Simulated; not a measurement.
**ThP (zincblende): response to moved atoms and strain**

Aim: move atoms of ThP (zincblende) or strain its cell, and read the forces, the stress and the rise in energy. The cell was built by placing the elements on the sites of a structure type; the runs don't test whether it is the stable form.

Program: an electronic-structure code. Level of theory: DFT PBE, scalar-relativistic, plane waves, PAW. These are calculated values, not measurements.

1 further run of the same task is left out (set aside as unsound or not needed).

**1. Starting point**

It takes space group F-43m (No. 216, cubic). Conventional cell: a = 6.438 Å, b = 6.438 Å, c = 6.438 Å, α = 90.00°, β = 90.00°, γ = 90.00°. Th (site symmetry -43m) is surrounded by 4 P at 2.79 Å. P (site symmetry -43m) is surrounded by 4 Th at 2.79 Å.

Coordinates:

```cif
data_structure
_symmetry_space_group_name_H-M 'F-43m'
_symmetry_Int_Tables_number 216
_cell_length_a 6.4377
_cell_length_b 6.4377
_cell_length_c 6.4377
_cell_angle_alpha 90.000
_cell_angle_beta 90.000
_cell_angle_gamma 90.000
_cell_volume 266.80
loop_
_atom_site_label
_atom_site_type_symbol
_atom_site_symmetry_multiplicity
_atom_site_Wyckoff_symbol
_atom_site_fract_x
_atom_site_fract_y
_atom_site_fract_z
_atom_site_occupancy
Th1 Th 4 a 0.00000 0.00000 0.00000 1
P1 P 4 d 0.25000 0.25000 0.75000 1
```

This cell comes from an earlier session at PBE: 33.350 Å³/atom at 0.00 GPa, on a 10×10×10 mesh.

The changes: atom 2 (P) moved 0.02 Å along z; atom 1 (Th) moved 0.08 Å along y; strain e4 = +0.02, atoms carried along; strain e1 = +0.01, atoms carried along; all atoms moved at random (σ = 0.03 Å), cell strained at random (1 %); all atoms moved at random (σ = 0.1 Å), cell strained at random (1 %).

**2. Atom 2 (P) moved 0.02 Å along z**

The input, input.yaml:

```yaml
crystal:
  lattice:
    - [0.0, 3.2188441688, 3.2188441688]
    - [3.2188441688, 0.0, 3.2188441688]
    - [3.2188441688, 3.2188441688, 0.0]
  atoms:
    - { symbol: Th, position: [0.0, 0.0, 0.0] }
    - { symbol: P, position: [0.2531067052, 0.2531067052, 0.2468932948] }
basis:
  ecutwfc: 420
  ecutrho_ratio: 4
kpoints:
  mp_grid: { grid: [10, 10, 10] }
hamiltonian:
  xc: pbe
scf:
  occupations: { method: gaussian, width: 0.05 }
output:
  forces: true
  stress: true
  eigenvalues: true
  write_density: true
  write_potential: true
  elf: true
  volumetric_format: npy
```

Started as:

```
$ dft run input.yaml --threads 2 --pin off --max-ram 3072MiB --backend cpu --events-out ev --progress --plain --runs-dir out
```

Standard output, shortened:

```text
Warning: RAYON_NUM_THREADS=2 ignored (pool sized by the plan → 2); use --threads N
[...]
Pseudopotentials: kind: paw
Pseudopotential: Th, paw, valence charge 12, recommended cutoff 420 eV (normal), Th.paw
Pseudopotential: P, paw, valence charge 5, recommended cutoff 420 eV (normal), P.paw
Functional definition: PBE
[...]
Crystal: 2 atoms, lattice volume = 66.701 Å³
Basis set: ecut = 420 eV, 1291 PW (Γ), exchange–correlation on 64×64×64 points (8 copies of the dense FFT grid, shifted against one another)
Bands: 13, of which v1, the nominal top of the filled ones, is band 9 counted from 1 (8 counted from 0)
Symmetry: 4 space group operations
Space group: Imm2 (ITA 44), of the structure as read, at distance tolerance 4.1e-5 Å
k-points: 171 of 1000 (time reversal used)
[...]
SCF iter   1: F=—  HF=-13990.855654 eV  |F-HF|=—  |Δ(HF+E_count)|=         —  Δρ=3.77e-3  dr2=1.18e-2  ethr=1.77e-3  ⟨swp⟩=5.8  Hψ=12259  notcnv=0
[...]
SCF iter   7: F=-13990.854286 eV  HF=-13990.854286 eV  |F-HF|=1.00e-8  |Δ(HF+E_count)|=   7.02e-9  Δρ=5.34e-6  dr2=2.52e-8  ethr=5.88e-10  ⟨swp⟩=13.1  Hψ=17586  notcnv=0
[...]
SCF converged after 7 iterations
Free energy (F): -13990.854286 eV
[...]
E sigma→0 (E₀):  -13990.853095 eV
Entropy (-TS):   -0.002382 eV (-1.191 meV/atom)
Fermi energy:    9.186430 eV
[...]
--- Forces (eV/Å), atoms counted from 1 ---
  atom   1  Th     0.00000000     0.00000000     0.14279624
  atom   2  P     -0.00000000    -0.00000000    -0.14279244
[...]
--- Stress (GPa, compression-positive) ---
        0.011094      -0.510201      -0.000000
       -0.510201       0.011094       0.000000
       -0.000000       0.000000       0.007245
  P = ⅓ Tr σ = 0.0098 GPa (0.098 kbar)
--- Band table (eV; the first three rows and the last of 171) ---
  k-point 0: bands = ["-31.0525", "-8.8754", "-8.8686", "-8.8622", "-1.4290", "5.8137", "5.8221", "5.8323", "8.6751", "10.5140", "10.5173", "10.5217", "10.5862"]
[...]
```

Run time: 12 s. Hardware: 2 threads of Arm Neoverse V1, shared host; peak memory 0.47 GiB.

Read off: volume 33.350 Å³/atom, pressure 0.01 GPa, metallic.

Forces on the atoms, as numbers:

```
atom  x (eV/Å)  y (eV/Å)  z (eV/Å)
 Th1     0.000     0.000     0.143
  P2     0.000     0.000    -0.143
```

Axes a, b and c in the maps are those of this run's conventional cell (a, b, c = 4.552, 4.552, 6.438 Å).

Density in a lattice plane of the grid's cell (edges 4.55 and 6.44 Å, at 0.000 of the third edge), which holds Th and P.

Ten even steps from ' ' (0.02 e/Å³) to '@' (1.55 e/Å³):
```
++##@@##--..............--##@@##
@@@@##==::::::::--::::::::==##@@
**++--::::--==========--::::--++
........::--==--::--==--::......
      ..::--==..  ..==--::..    
        ..--==::..::==--..      
        ..::--======--::..      
          ..::::--::::..        
            ..........          
                                
                                
                                
                                
                                
                                
......                      ....
**++--..                  ..--++
@@@@%%==..              ..==%%@@
++##@@##--..          ..--##@@##
--++@@%%--..          ..--%%@@++
```
Columns run along the first of these edges and rows up along the second, over one cell in 16 and 20 even steps from the bottom left corner. Atoms in the plane (fractional): Th at (0.00, 0.00), P at (0.50, 0.75).

ELF in the same plane.

Ten even steps from ' ' (0.03) to '@' (0.84):
```
..--##%%++--++##%%##++--++%%##--
%%@@%%**==++%%@@@@@@%%++==**%%@@
@@%%**==++%%@@@@%%@@@@%%++--**%%
--::::--##@@%%--  --%%@@##--::::
    ..++%%@@**      **@@%%++..  
    ::**@@@@##::  ::##@@@@**::  
    --**%%@@@@%%##%%@@@@%%**--  
    ::==##%%@@@@@@@@@@%%##==::  
      ::==**%%%%%%%%%%**==::    
        ::--++******++--::      
        ....::------::....      
        ....::::--::::....      
        ..::----==----::..      
        ..::==++++++==::..      
        ..::==++**++==::..      
----::......--==++==--......::--
@@%%##++::..::--==--::..::++##%%
%%@@@@%%++....::--::....++%%@@@@
..--%%@@**::..::--::..::**@@%%--
    **@@**::::==**==::::**@@**  
```
Columns run along the first of these edges and rows up along the second, over one cell in 16 and 20 even steps from the bottom left corner. Atoms in the plane (fractional): Th at (0.00, 0.00), P at (0.50, 0.75).

Both are smooth fields of the valence electrons: close to the nuclei they are not physical.

Outside the cores ELF peaks at 0.84 in the shell around P, 0.9 Å from P; 0.55 between the atoms, 2.8 Å from Th.

**3. Atom 1 (Th) moved 0.08 Å along y**

The input, input.yaml:

```yaml
crystal:
  lattice:
    - [0.0, 3.2188441688, 3.2188441688]
    - [3.2188441688, 0.0, 3.2188441688]
    - [3.2188441688, 3.2188441688, 0.0]
  atoms:
    - { symbol: Th, position: [0.0124268209, -0.0124268209, 0.0124268209] }
    - { symbol: P, position: [0.25, 0.25, 0.25] }
basis:
  ecutwfc: 420
  ecutrho_ratio: 4
kpoints:
  mp_grid: { grid: [10, 10, 10] }
hamiltonian:
  xc: pbe
scf:
  occupations: { method: gaussian, width: 0.05 }
output:
  forces: true
  stress: true
  eigenvalues: true
```

Started as:

```
$ dft run input.yaml --threads 2 --pin off --max-ram 3072MiB --backend cpu --events-out ev --progress --plain --runs-dir out
```

Standard output, shortened:

```text
Warning: RAYON_NUM_THREADS=2 ignored (pool sized by the plan → 2); use --threads N
[...]
[... 4 set-up lines as earlier in the session ...]
[...]
Crystal: 2 atoms, lattice volume = 66.701 Å³
Basis set: ecut = 420 eV, 1291 PW (Γ), exchange–correlation on 64×64×64 points (8 copies of the dense FFT grid, shifted against one another)
Bands: 13, of which v1, the nominal top of the filled ones, is band 9 counted from 1 (8 counted from 0)
[... 2 set-up lines as earlier in the session ...]
k-points: 171 of 1000 (time reversal used)
[...]
SCF iter   1: F=—  HF=-13990.834945 eV  |F-HF|=—  |Δ(HF+E_count)|=         —  Δρ=3.75e-3  dr2=1.16e-2  ethr=1.77e-3  ⟨swp⟩=5.8  Hψ=12289  notcnv=0
[...]
SCF iter   7: F=-13990.833579 eV  HF=-13990.833579 eV  |F-HF|=9.76e-9  |Δ(HF+E_count)|=   2.28e-9  Δρ=5.74e-6  dr2=2.97e-8  ethr=5.88e-10  ⟨swp⟩=7.9  Hψ=11518  notcnv=0
[...]
SCF converged after 7 iterations
Free energy (F): -13990.833579 eV
[...]
E sigma→0 (E₀):  -13990.832290 eV
Entropy (-TS):   -0.002578 eV (-1.289 meV/atom)
Fermi energy:    9.190639 eV
[...]
--- Forces (eV/Å), atoms counted from 1 ---
  atom   1  Th     0.00000000    -0.54685521     0.00000000
  atom   2  P     -0.00000000     0.54683996    -0.00000000
[...]
--- Stress (GPa, compression-positive) ---
        0.175423       0.000000       2.037106
       -0.000000       0.093617       0.000000
        2.037106       0.000000       0.175423
  P = ⅓ Tr σ = 0.1482 GPa (1.482 kbar)
--- Band table (eV; the first three rows and the last of 171) ---
  k-point 0: bands = ["-31.0472", "-8.8932", "-8.8651", "-8.8436", "-1.4291", "5.7951", "5.8176", "5.8668", "8.6733", "10.5047", "10.5127", "10.5353", "10.5781"]
[...]
```

Wall time 8.6 s (2 threads of Arm Neoverse V1, shared host); peak memory 0.48 GiB.

Result: volume 33.350 Å³/atom, pressure 0.15 GPa, metallic.

Forces on the atoms, as numbers:

```
atom  x (eV/Å)  y (eV/Å)  z (eV/Å)
 Th1     0.000    -0.547     0.000
  P2     0.000     0.547     0.000
```

**4. Strain e4 = +0.02, atoms carried along**

The input, input.yaml:

```yaml
crystal:
  lattice:
    - [0.0, 3.2510326105, 3.2510326105]
    - [3.2188441688, 0.0321884417, 3.2188441688]
    - [3.2188441688, 3.2188441688, 0.0321884417]
  atoms:
    - { symbol: Th, position: [0.0, 0.0, 0.0] }
    - { symbol: P, position: [0.25, 0.25, 0.25] }
basis:
  ecutwfc: 420
  ecutrho_ratio: 4
kpoints:
  mp_grid: { grid: [10, 10, 10] }
hamiltonian:
  xc: pbe
scf:
  occupations: { method: gaussian, width: 0.05 }
output:
  forces: true
  stress: true
  eigenvalues: true
```

Started as:

```
$ dft run input.yaml --threads 2 --pin off --max-ram 3072MiB --backend cpu --events-out ev --progress --plain --runs-dir out
```

Standard output, shortened:

```text
Warning: RAYON_NUM_THREADS=2 ignored (pool sized by the plan → 2); use --threads N
[...]
[... 4 set-up lines as earlier in the session ...]
[...]
Crystal: 2 atoms, lattice volume = 66.694 Å³
Basis set: ecut = 420 eV, 1303 PW (Γ), exchange–correlation on 64×64×64 points (8 copies of the dense FFT grid, shifted against one another)
Bands: 13, of which v1, the nominal top of the filled ones, is band 9 counted from 1 (8 counted from 0)
[... 2 set-up lines as earlier in the session ...]
k-points: 171 of 1000 (time reversal used)
[...]
SCF iter   1: F=—  HF=-13990.853147 eV  |F-HF|=—  |Δ(HF+E_count)|=         —  Δρ=3.78e-3  dr2=1.19e-2  ethr=1.77e-3  ⟨swp⟩=5.8  Hψ=12281  notcnv=0
[...]
SCF iter   7: F=-13990.851751 eV  HF=-13990.851751 eV  |F-HF|=1.01e-8  |Δ(HF+E_count)|=   1.20e-8  Δρ=5.22e-6  dr2=2.35e-8  ethr=5.88e-10  ⟨swp⟩=7.9  Hψ=11471  notcnv=0
[...]
SCF converged after 7 iterations
Free energy (F): -13990.851751 eV
[...]
E sigma→0 (E₀):  -13990.850598 eV
Entropy (-TS):   -0.002307 eV (-1.154 meV/atom)
Fermi energy:    9.186901 eV
[...]
--- Forces (eV/Å), atoms counted from 1 ---
  atom   1  Th     0.21265557    -0.00000000    -0.00000000
  atom   2  P     -0.21265549    -0.00000000     0.00000000
[...]
--- Stress (GPa, compression-positive) ---
        0.034332      -0.000000       0.000000
       -0.000000       0.030469      -0.953439
        0.000000      -0.953439       0.030469
  P = ⅓ Tr σ = 0.0318 GPa (0.318 kbar)
--- Band table (eV; the first three rows and the last of 171) ---
  k-point 0: bands = ["-31.0507", "-8.8680", "-8.8671", "-8.8667", "-1.4272", "5.7933", "5.8220", "5.8543", "8.6765", "10.4989", "10.5171", "10.5405", "10.5898"]
[...]
```

Wall time 9.4 s (2 threads of Arm Neoverse V1, shared host); peak memory 0.48 GiB.

Read off: volume 33.347 Å³/atom, pressure 0.03 GPa, a metal on this mesh.

Forces on the atoms, as numbers:

```
atom  x (eV/Å)  y (eV/Å)  z (eV/Å)
 Th1     0.213     0.000     0.000
  P2    -0.213     0.000     0.000
```

**5. Strain e1 = +0.01, atoms carried along**

input.yaml: that of step 4 with these lines changed.

```diff
@@ -2,5 +2,5 @@
   lattice:
-    - [0.0, 3.2510326105, 3.2510326105]
-    - [3.2188441688, 0.0321884417, 3.2188441688]
-    - [3.2188441688, 3.2188441688, 0.0321884417]
+    - [0.0, 3.2188441688, 3.2188441688]
+    - [3.2510326105, 0.0, 3.2188441688]
+    - [3.2510326105, 3.2188441688, 0.0]
   atoms:
```

Started as:

```
$ dft run input.yaml --threads 2 --pin off --max-ram 3072MiB --backend cpu --events-out ev --progress --plain --runs-dir out
```

Standard output, shortened:

```text
Warning: RAYON_NUM_THREADS=2 ignored (pool sized by the plan → 2); use --threads N
[...]
[... 4 set-up lines as earlier in the session ...]
[...]
Crystal: 2 atoms, lattice volume = 67.368 Å³
Basis set: ecut = 420 eV, 1355 PW (Γ), exchange–correlation on 64×64×64 points (8 copies of the dense FFT grid, shifted against one another)
Bands: 13, of which v1, the nominal top of the filled ones, is band 9 counted from 1 (8 counted from 0)
Symmetry: 8 space group operations
Space group: I-4m2 (ITA 119), of the structure as read, at distance tolerance 4.1e-5 Å
k-points: 102 of 1000 (time reversal used)
[...]
SCF iter   1: F=—  HF=-13990.855648 eV  |F-HF|=—  |Δ(HF+E_count)|=         —  Δρ=3.81e-3  dr2=1.25e-2  ethr=1.77e-3  ⟨swp⟩=5.8  Hψ=7316  notcnv=0
[...]
SCF iter   7: F=-13990.854143 eV  HF=-13990.854143 eV  |F-HF|=7.81e-9  |Δ(HF+E_count)|=   3.62e-9  Δρ=5.63e-6  dr2=2.82e-8  ethr=5.88e-10  ⟨swp⟩=7.8  Hψ=6895  notcnv=0
[...]
SCF converged after 7 iterations
Free energy (F): -13990.854143 eV
[...]
E sigma→0 (E₀):  -13990.852948 eV
Entropy (-TS):   -0.002389 eV (-1.194 meV/atom)
Fermi energy:    9.075929 eV
[...]
--- Forces (eV/Å), atoms counted from 1 ---
  atom   1  Th     0.00000000     0.00000000    -0.00000000
  atom   2  P      0.00000000     0.00000000    -0.00000000
[...]
--- Stress (GPa, compression-positive) ---
       -0.757261       0.000000       0.000000
        0.000000      -0.619135       0.000000
        0.000000       0.000000      -0.619135
  P = ⅓ Tr σ = -0.6652 GPa (-6.652 kbar)
--- Band table (eV; the first three rows and the last of 102) ---
  k-point 0: bands = ["-31.1982", "-9.0098", "-9.0071", "-9.0071", "-1.5160", "5.7223", "5.7398", "5.7398", "8.5599", "10.3664", "10.3909", "10.3909", "10.4173"]
[...]
```

It took 5.4 s on 2 threads of Arm Neoverse V1, shared host; peak memory 0.42 GiB.

In short: volume 33.684 Å³/atom, pressure -0.67 GPa, no gap.

**6. All atoms moved at random (σ = 0.03 Å), cell strained at random (1 %)**

The input, input.yaml:

```yaml
crystal:
  lattice:
    - [0.0112299337, 3.2702504911, 3.2302021783]
    - [3.2032136683, 0.0650294165, 3.1764026954]
    - [3.2693454295, 3.2825827694, -0.0011023447]
  atoms:
    - { symbol: Th, position: [0.0068722662, -0.0004586354, -0.0038944303] }
    - { symbol: P, position: [0.2431277338, 0.2504586354, 0.2538944303] }
basis:
  ecutwfc: 420
  ecutrho_ratio: 4
kpoints:
  mp_grid: { grid: [10, 10, 10] }
hamiltonian:
  xc: pbe
scf:
  occupations: { method: gaussian, width: 0.05 }
output:
  forces: true
  stress: true
  eigenvalues: true
```

Started as:

```
$ dft run input.yaml --threads 2 --pin off --max-ram 3072MiB --backend cpu --events-out ev --progress --plain --runs-dir out
```

Standard output, shortened:

```text
Warning: RAYON_NUM_THREADS=2 ignored (pool sized by the plan → 2); use --threads N
[...]
[... 4 set-up lines as earlier in the session ...]
[...]
Crystal: 2 atoms, lattice volume = 67.133 Å³
Basis set: ecut = 420 eV, 1327 PW (Γ), exchange–correlation on 64×64×64 points (8 copies of the dense FFT grid, shifted against one another)
Bands: 13, of which v1, the nominal top of the filled ones, is band 9 counted from 1 (8 counted from 0)
Symmetry: 1 space group operations
Space group: P1 (ITA 1), of the structure as read, at distance tolerance 4.1e-5 Å
k-points: 504 of 1000 (time reversal used)
[...]
SCF iter   1: F=—  HF=-13990.837672 eV  |F-HF|=—  |Δ(HF+E_count)|=         —  Δρ=3.81e-3  dr2=1.23e-2  ethr=1.77e-3  ⟨swp⟩=5.9  Hψ=36361  notcnv=0
[...]
SCF iter   7: F=-13990.836210 eV  HF=-13990.836210 eV  |F-HF|=8.13e-9  |Δ(HF+E_count)|=   7.46e-9  Δρ=5.44e-6  dr2=2.55e-8  ethr=5.88e-10  ⟨swp⟩=7.9  Hψ=33886  notcnv=0
[...]
SCF converged after 7 iterations
Free energy (F): -13990.836210 eV
[...]
E sigma→0 (E₀):  -13990.834814 eV
Entropy (-TS):   -0.002791 eV (-1.396 meV/atom)
Fermi energy:    9.120229 eV
[...]
--- Forces (eV/Å), atoms counted from 1 ---
  atom   1  Th     0.35764376    -0.30245529     0.00310522
  atom   2  P     -0.35763900     0.30245179    -0.00311417
[...]
--- Stress (GPa, compression-positive) ---
       -0.333346      -0.197592       1.265598
       -0.197592      -0.387806      -1.451895
        1.265598      -1.451895      -0.245805
  P = ⅓ Tr σ = -0.3223 GPa (-3.223 kbar)
--- Band table (eV; the first three rows and the last of 504) ---
  k-point 0: bands = ["-31.1431", "-8.9693", "-8.9634", "-8.9411", "-1.4831", "5.7035", "5.7727", "5.8257", "8.6001", "10.3989", "10.4142", "10.4705", "10.4752"]
[...]
```

Wall time 27 s (2 threads of Arm Neoverse V1, shared host); peak memory 0.77 GiB.

Result: volume 33.567 Å³/atom, pressure -0.32 GPa, metallic.

Forces on the atoms, as numbers:

```
atom  x (eV/Å)  y (eV/Å)  z (eV/Å)
 Th1     0.358    -0.302     0.003
  P2    -0.358     0.302    -0.003
```

**7. All atoms moved at random (σ = 0.1 Å), cell strained at random (1 %)**

The input, input.yaml:

```yaml
crystal:
  lattice:
    - [0.0142239632, 3.2709878129, 3.2609873814]
    - [3.25476665, 0.0556018044, 3.2196095402]
    - [3.2579059336, 3.2327492553, 0.0524625208]
  atoms:
    - { symbol: Th, position: [-0.0235943614, 0.0337406591, -0.0082946727] }
    - { symbol: P, position: [0.2735943614, 0.2162593409, 0.2582946727] }
basis:
  ecutwfc: 420
  ecutrho_ratio: 4
kpoints:
  mp_grid: { grid: [10, 10, 10] }
hamiltonian:
  xc: pbe
scf:
  occupations: { method: gaussian, width: 0.05 }
output:
  forces: true
  stress: true
  eigenvalues: true
```

Started as:

```
$ dft run input.yaml --threads 2 --pin off --max-ram 3072MiB --backend cpu --events-out ev --progress --plain --runs-dir out
```

Standard output, shortened:

```text
Warning: RAYON_NUM_THREADS=2 ignored (pool sized by the plan → 2); use --threads N
[...]
[... 4 set-up lines as earlier in the session ...]
[...]
Crystal: 2 atoms, lattice volume = 67.324 Å³
Basis set: ecut = 420 eV, 1315 PW (Γ), exchange–correlation on 64×64×64 points (8 copies of the dense FFT grid, shifted against one another)
Bands: 13, of which v1, the nominal top of the filled ones, is band 9 counted from 1 (8 counted from 0)
[... 2 set-up lines as earlier in the session ...]
k-points: 504 of 1000 (time reversal used)
[...]
SCF iter   1: F=—  HF=-13990.676247 eV  |F-HF|=—  |Δ(HF+E_count)|=         —  Δρ=3.87e-3  dr2=1.28e-2  ethr=1.77e-3  ⟨swp⟩=5.9  Hψ=36664  notcnv=0
[...]
SCF iter   7: F=-13990.674825 eV  HF=-13990.674825 eV  |F-HF|=1.05e-8  |Δ(HF+E_count)|=   9.14e-8  Δρ=4.61e-6  dr2=1.96e-8  ethr=5.88e-10  ⟨swp⟩=7.6  Hψ=33538  notcnv=0
[...]
SCF converged after 7 iterations
Free energy (F): -13990.674825 eV
[...]
E sigma→0 (E₀):  -13990.673438 eV
Entropy (-TS):   -0.002774 eV (-1.387 meV/atom)
Fermi energy:    9.092041 eV
[...]
--- Forces (eV/Å), atoms counted from 1 ---
  atom   1  Th    -0.63174052     1.24555137     0.06440218
  atom   2  P      0.63170682    -1.24550461    -0.06442651
[...]
--- Stress (GPa, compression-positive) ---
        0.329172       0.437990      -4.926253
        0.437990      -0.036923       2.380817
       -4.926253       2.380817       0.993475
  P = ⅓ Tr σ = 0.4286 GPa (4.286 kbar)
--- Band table (eV; the first three rows and the last of 504) ---
  k-point 0: bands = ["-31.1441", "-9.0570", "-8.9815", "-8.9151", "-1.5081", "5.6604", "5.7256", "6.0264", "8.5401", "10.3454", "10.3755", "10.3932", "10.4853"]
[...]
```

Wall time 27 s (2 threads of Arm Neoverse V1, shared host); peak memory 0.77 GiB.

In short: volume 33.662 Å³/atom, pressure 0.43 GPa, a metal on this mesh.

Forces on the atoms, as numbers:

```
atom  x (eV/Å)  y (eV/Å)  z (eV/Å)
 Th1    -0.632     1.246     0.064
  P2     0.632    -1.246    -0.064
```

**8. Results**

| change | change of free energy (meV/atom) | largest force (eV/Å) | largest change of stress (GPa) |
| --- | --- | --- | --- |
| atom 2 (P) moved 0.02 Å along z | 0.72 | 0.143 | 0.51 |
| atom 1 (Th) moved 0.08 Å along y | 11.07 | 0.547 | 2.04 |
| strain e4 = +0.02, atoms carried along | 1.98 | 0.213 | 0.95 |
| strain e1 = +0.01, atoms carried along | 0.79 | 0.000 | 0.76 |
| all atoms moved at random (σ = 0.03 Å), cell strained at random (1 %) | 9.76 | 0.468 | 1.45 |
| all atoms moved at random (σ = 0.1 Å), cell strained at random (1 %) | 90.45 | 1.398 | 4.93 |

Moving atom 2 by 0.02 Å meets a restoring force of 0.143 eV/Å along the move, a force constant of about 7.1 eV/Å². Moving atom 1 by 0.08 Å meets a restoring force of 0.547 eV/Å along the move, a force constant of about 6.8 eV/Å². The strain e4 = +0.02 changes that stress component by -0.95 GPa (compression positive), a ratio of 48 GPa; that is a secant over a finite strain with the atoms carried along, not the elastic constant. The strain e1 = +0.01 changes that stress component by -0.76 GPa (compression positive), a ratio of 76 GPa; that is a secant over a finite strain with the atoms carried along, not the elastic constant. No change lowers the energy by more than 0.5 meV/atom; other distortions weren't tried. Spin–orbit coupling is left out, though the cell holds Th; in elements this heavy it can shift levels and gaps by tenths of an eV.
